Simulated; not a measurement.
# Cs started on a Ca site and Ca started on a Cs site, 3.89 Å apart at the start in cubic perovskite CsCaF3, 40 atoms, charge 0

These are results of DFT, r2SCAN, PAW, plane waves, not measurements.

The input as it was run:

```yaml
crystal:
  lattice:
    - [8.988828, 0.000000, 0.000000]
    - [0.000000, 8.988828, 0.000000]
    - [0.000000, 0.000000, 8.988828]
  atoms:
    - { symbol: Ca, position: [0.958856, 0.064631, 0.037400] }
    - { symbol: Ca, position: [0.243593, 0.247749, 0.747903] }
    - { symbol: Ca, position: [0.244989, 0.766399, 0.244063] }
    - { symbol: Ca, position: [0.253460, 0.752518, 0.750509] }
    - { symbol: Ca, position: [0.744319, 0.254672, 0.263640] }
    - { symbol: Ca, position: [0.754751, 0.256416, 0.754958] }
    - { symbol: Ca, position: [0.750398, 0.753876, 0.256491] }
    - { symbol: Ca, position: [0.765172, 0.755455, 0.755777] }
    - { symbol: Cs, position: [0.010128, 0.007343, 0.494431] }
    - { symbol: Cs, position: [0.002628, 0.514267, 0.003374] }
    - { symbol: Cs, position: [0.018702, 0.500254, 0.492453] }
    - { symbol: Cs, position: [0.506744, 0.982125, 0.988254] }
    - { symbol: Cs, position: [0.499407, 0.998733, 0.520701] }
    - { symbol: Cs, position: [0.509177, 0.518523, 0.995734] }
    - { symbol: Cs, position: [0.494387, 0.509164, 0.510166] }
    - { symbol: Cs, position: [0.277597, 0.252230, 0.214284] }
    - { symbol: F, position: [0.125196, 0.220273, 0.957124] }
    - { symbol: F, position: [0.272748, 0.240376, 0.513188] }
    - { symbol: F, position: [0.269137, 0.731203, 0.996202] }
    - { symbol: F, position: [0.252373, 0.776067, 0.498871] }
    - { symbol: F, position: [0.776101, 0.248754, 0.006848] }
    - { symbol: F, position: [0.728543, 0.242062, 0.509853] }
    - { symbol: F, position: [0.751365, 0.742798, 0.005086] }
    - { symbol: F, position: [0.754114, 0.774490, 0.507007] }
    - { symbol: F, position: [0.978859, 0.241366, 0.239840] }
    - { symbol: F, position: [0.993694, 0.261332, 0.698233] }
    - { symbol: F, position: [0.995116, 0.717015, 0.259603] }
    - { symbol: F, position: [0.008305, 0.737521, 0.745132] }
    - { symbol: F, position: [0.540851, 0.141334, 0.249754] }
    - { symbol: F, position: [0.501201, 0.248612, 0.785288] }
    - { symbol: F, position: [0.500513, 0.783781, 0.253634] }
    - { symbol: F, position: [0.511113, 0.751396, 0.749681] }
    - { symbol: F, position: [0.145446, 0.975322, 0.167492] }
    - { symbol: F, position: [0.258631, 0.998519, 0.754753] }
    - { symbol: F, position: [0.277223, 0.535452, 0.272430] }
    - { symbol: F, position: [0.259675, 0.499596, 0.753194] }
    - { symbol: F, position: [0.803010, 0.995328, 0.216916] }
    - { symbol: F, position: [0.803722, 0.006511, 0.812235] }
    - { symbol: F, position: [0.719257, 0.501778, 0.259868] }
    - { symbol: F, position: [0.751271, 0.505072, 0.756536] }
  symmetry: { detect: false }
kpoints:
  mp_grid: { grid: [1, 1, 1], shift: [0.25, 0.25, 0.25] }
hamiltonian:
  xc: r2scan
scf:
  occupations: { method: fermi_dirac, width: 0.01 }
output:
  forces: true
  eigenvalues: true
  populations: true
  eigenstates: { kpoints: [[0.25, 0.25, 0.25]], e_range: [-6.0, 6.0], localisation: true }
```

Started with:

```sh
dft run in.yaml --threads 8 --pin off --max-ram 13300MiB --runs-dir r --events-out ev --progress --plain
```

Output (machine lines and repeated set-up lines are left out; […] marks rows cut from tables):

```
Pseudopotentials: kind: paw
Functional definition: r2SCAN
  parameter k0 = 0.174
  parameter k1 = 0.065
  parameter a1 = 4.9479
  exchange = r2scan_x(k0 = k0, k1 = k1, a1 = a1)
  correlation = r2scan_c
Crystal: 40 atoms, lattice volume = 726.289 Å³
Basis set: ecut = 500 eV, 18349 PW (Γ), exchange–correlation on 288×288×288 points (64 copies of the dense FFT grid, shifted against one another)
Bands: 200, of which v1, the nominal top of the filled ones, is band 160 counted from 1 (159 counted from 0)
Symmetry: 1 space group operations
k-points: 1
Non-local potential: Ca, projectors of the file, l = 0: 3, l = 1: 2, l = 2: 2
Non-local potential: Cs, projectors of the file, l = 0: 3, l = 1: 2, l = 2: 2, l = 3: 2
Non-local potential: F, projectors of the file, l = 0: 2, l = 1: 2, l = 2: 1
PAW form: soft (Blöchl's): semilocal exchange-correlation on the pseudo side does not see the compensation charge
PAW frozen core: Ca, regenerated for the run's functional (the file was generated under x = pbe(κ = 0.804, μ = 0.2195149727645171), c = pbe(β = 0.06672455060314922))
PAW frozen core: Cs, regenerated for the run's functional (the file was generated under x = pbe(κ = 0.804, μ = 0.2195149727645171), c = pbe(β = 0.06672455060314922))
PAW frozen core: F, regenerated for the run's functional (the file was generated under x = pbe(κ = 0.804, μ = 0.2195149727645171), c = pbe(β = 0.06672455060314922))
PAW one-centre angular grid: Ca, 302 points (default); XC on 160 Gauss nodes
PAW one-centre angular grid: Cs, 302 points (default); XC on 160 Gauss nodes
PAW one-centre angular grid: F, 302 points (default); XC on 160 Gauss nodes
Initial density: superposition of atomic densities (neutral atoms: chi_scale 0, normalization atom), corrected by the library's trained network
Initial wavefunctions: pseudopotential atomic-orbital guess
Functional: x = r2scan, c = r2scan; τ floored in thin density (d = 2e-4 eV/Å³)
SCF iter   1: F=—  HF=-79570.392381 eV  |F-HF|=—  |Δ(HF+E_count)|=         —  Δρ=8.50e-3  dr2=5.50e-1  dr2_τ=8.09e-1  ethr=1.77e-3  ⟨swp⟩=9.0  Hψ=977  notcnv=0  defer=12
preconditioner: auto → Resta (q_TF=auto, 2.380 Å⁻¹)  ε∞=2.8  [insulator: Δε(μ)=7.711 eV  Ē_g=17.871 eV  σ=0.010 eV  W_gap=1.00  n_scr=170 (ndim 8)  ℏωp=24.0 eV  f_vac=0.054  D(μ)=0.00/eV (n_scr^D=0)  ε∞_Penn≈2.8]
SCF iter   2: F=—  HF=-79571.324235 eV  |F-HF|=—  |Δ(HF+E_count)|=   9.32e-1  Δρ=3.71e-3  dr2=5.39e-2  dr2_τ=1.08e-2  ethr=1.72e-4  ⟨swp⟩=3.0  Hψ=390  notcnv=0  defer=36
SCF iter   3: F=—  HF=-79571.311247 eV  |F-HF|=—  |Δ(HF+E_count)|=   1.30e-2  Δρ=1.38e-3  dr2=1.11e-2  dr2_τ=1.26e-3  ethr=1.68e-5  ⟨swp⟩=2.0  Hψ=264  notcnv=0  defer=36
SCF iter   4: F=—  HF=-79571.307753 eV  |F-HF|=—  |Δ(HF+E_count)|=   3.49e-3  Δρ=3.18e-4  dr2=4.08e-4  dr2_τ=6.87e-5  ethr=3.45e-6  ⟨swp⟩=3.0  Hψ=296  notcnv=0  defer=36
SCF iter   5: F=—  HF=-79571.307843 eV  |F-HF|=—  |Δ(HF+E_count)|=   9.05e-5  Δρ=1.02e-4  dr2=5.22e-5  dr2_τ=5.03e-6  ethr=1.28e-7  ⟨swp⟩=2.0  Hψ=314  notcnv=0  defer=36
SCF iter   6: F=—  HF=-79571.308614 eV  |F-HF|=—  |Δ(HF+E_count)|=   7.71e-4  Δρ=3.82e-5  dr2=7.15e-6  dr2_τ=7.34e-7  ethr=1.63e-8  ⟨swp⟩=2.0  Hψ=351  notcnv=0  defer=36
SCF iter   7: F=—  HF=-79571.308615 eV  |F-HF|=—  |Δ(HF+E_count)|=   7.68e-7  Δρ=1.03e-5  dr2=8.02e-7  dr2_τ=6.97e-8  ethr=2.24e-9  ⟨swp⟩=2.0  Hψ=316  notcnv=0  defer=36
SCF iter   8: F=-79571.308615 eV  HF=-79571.308615 eV  |F-HF|=5.44e-9  |Δ(HF+E_count)|=   5.34e-8  Δρ=1.72e-6  dr2=2.19e-8  dr2_τ=1.58e-9  ethr=3.13e-11  ⟨swp⟩=13.0  Hψ=1193  notcnv=0
SCF 1 converged in 8 iterations: F = -79571.308615 eV  dr2 = 2.19e-8
  greatest PAW one-centre occupation: 0.995 electrons in one spin orbital (limit 2), on the Ca atom at site 4 (counted from 0), in its partial waves of l = 0
NSCF: frozen V_eff on 1 k-points
SCF converged after 8 iterations
Free energy (F): -79571.308615 eV
Harris-Foulkes:  -79571.308615 eV  (|F-HF|=5.44e-9)
Internal energy: -79571.308615 eV  (E = F + TS)
E sigma→0 (E₀):  -79571.308615 eV
Fermi energy:    6.758986 eV
--- Per-component energies (eV) ---
  E_band       = -2209.549625
  E_kinetic    = 8408.693131
  E_local      = -23547.193825  (includes V_loc(G=0)·N_el)
  E_nonlocal   = 2485.548121
  E_hartree    = 8947.530334
  E_xc         = -4332.454322
  E_vxc        = -5494.686351  (∫ρ·V_xc dr)
  E_paw        = -52528.833218  (= ΣΔE_a)
  E_vpaw       = -2312.364492  (= ΣTr[D̂ρ^β])
  E_aug_tail   = 0.024644  (compensation charges beyond the density's cutoff)
  E_vtau       = 355.363254  (kinetic-family band-sum trace: ∫τ·v_τ [+ j·A + Jᵃ·Aᵃ] dr)
  E_ewald      = -19002.503795
  E_core_change = -2.119685  (= ΣΔE_core)
  E_smearing   = -0.000000  (= −TS)
  E_closure    = -0.000000  (closes the sum)
  Σ components = -79571.308615   (vs F -79571.308615, Δ=0.00e0)
--- Forces (eV/Å), atoms counted from 1 ---
  atom   1  Ca    -0.03622808    -0.08087226    -0.10379633
  atom   2  Ca     0.01580690     0.01665368     0.05206077
  atom   3  Ca    -0.00099504     0.06884740     0.00615773
  atom   4  Ca     0.02291406    -0.02113557    -0.01412824
  atom   5  Ca    -0.00398016     0.01168582    -0.00741653
  atom   6  Ca    -0.02416167    -0.03042817     0.01829379
  atom   7  Ca    -0.01426148    -0.00483511     0.01213965
  atom   8  Ca    -0.02327926     0.03530298    -0.00725025
  atom   9  Cs    -0.01515149    -0.01269956    -0.00206235
  atom  10  Cs    -0.00142291    -0.01416736     0.00440663
  atom  11  Cs    -0.03507761    -0.01928619    -0.01669781
  atom  12  Cs    -0.02438500     0.02560552    -0.00990057
  atom  13  Cs     0.03724568    -0.00700762     0.02590465
  atom  14  Cs     0.00389953    -0.07469203     0.03455897
  atom  15  Cs     0.03325003    -0.01732072     0.00243633
  atom  16  Cs     0.05508089    -0.00173913    -0.04368781
  atom  17  F     -0.00118251    -0.02151941    -0.04353651
  atom  18  F     -0.00837778     0.02123419     0.01497529
  atom  19  F     -0.02829167     0.02465814     0.00890477
  atom  20  F      0.00012345    -0.03776129    -0.00296863
  atom  21  F     -0.03077610     0.00969838     0.01331190
  atom  22  F      0.01932121     0.01819559    -0.00399057
  atom  23  F      0.03093525     0.03221983     0.00835691
  atom  24  F      0.00766288    -0.03193656    -0.00439843
  atom  25  F     -0.00330976     0.00379446    -0.00813384
  atom  26  F      0.01694889    -0.00221242     0.05450086
  atom  27  F      0.01467770     0.05738462    -0.00730044
  atom  28  F      0.00804083     0.02913507     0.00518977
  atom  29  F      0.05814341    -0.02317948     0.01751735
  atom  30  F     -0.01580661     0.01528260    -0.02942648
  atom  31  F     -0.01117439    -0.02420341     0.01634049
  atom  32  F     -0.01065257    -0.01959898    -0.00783095
  atom  33  F      0.00307481    -0.03159301    -0.00962180
  atom  34  F     -0.03751021     0.01206137     0.01470397
  atom  35  F     -0.00624412     0.04932927    -0.00687029
  atom  36  F     -0.01562734     0.00086671     0.01645199
  atom  37  F     -0.04808265     0.01209878     0.03927146
  atom  38  F      0.02151868     0.00158964    -0.01218687
  atom  39  F      0.03624231     0.02212967    -0.00192088
  atom  40  F      0.01066204     0.00846934    -0.02259403
  max |Σ_I F_I| component: 4.30e-4 eV/Å
--- Band table (eV) ---
  k-point 0: bands = ["-35.1382", "-34.7749", "-34.7720", "-34.6061", "-34.5167", "-34.4287", "-34.2770", "-34.2356", "-18.7431", "-18.6130", "-18.5045", "-18.4323", "-18.4160", "-18.3986", "-18.3444", "-18.3086", "-18.2519", "-18.2322", "-18.1983", "-18.1744", "-18.1547", "-18.1282", "-18.1199", "-18.1094", "-18.0414", "-17.9546", "-17.9098", "-17.8419", "-17.8160", "-17.7882", "-17.6363", "-17.5 …
--- Löwdin populations: 40 sites ---
  site symbol       q [e]
     0     Ca      8.2269
     1     Ca      8.2377
     2     Ca      8.2369
     3     Ca      8.2431
     4     Ca      8.2326
     5     Ca      8.2390
     6     Ca      8.2404
     7     Ca      8.2418
     8     Cs      8.0963
     9     Cs      8.0954
    10     Cs      8.0960
    11     Cs      8.0929
    12     Cs      8.0933
    13     Cs      8.0932
    14     Cs      8.0964
    15     Cs      8.0897
    16      F      7.7899
    17      F      7.7936
    18      F      7.7914
    19      F      7.7916
    20      F      7.7844
    21      F      7.7892
    22      F      7.7904
    23      F      7.7909
    24      F      7.7856
    25      F      7.7904
    26      F      7.7920
    27      F      7.7905
    28      F      7.7968
    29      F      7.7914
    30      F      7.7904
    31      F      7.7931
    32      F      7.7893
    33      F      7.7914
    34      F      7.7963
    35      F      7.7915
    36      F      7.7820
    37      F      7.7854
    38      F      7.7903
    39      F      7.7890
  spilling = 0.007442 (of n_electrons = 320.000000)
```

Total energies depend on the potentials used, so only differences within one code and one set of settings carry meaning.

The atoms are those of an earlier PBEsol relaxation. One k point and one spin start were run, so the state needn't be the lowest, and an added charge can sit in a band of the host.

Time: 9.8 s of wall time on a shared host.

Hardware: 8 threads of Intel Xeon 6975P-C. The machine was shared, and the program was a development build.
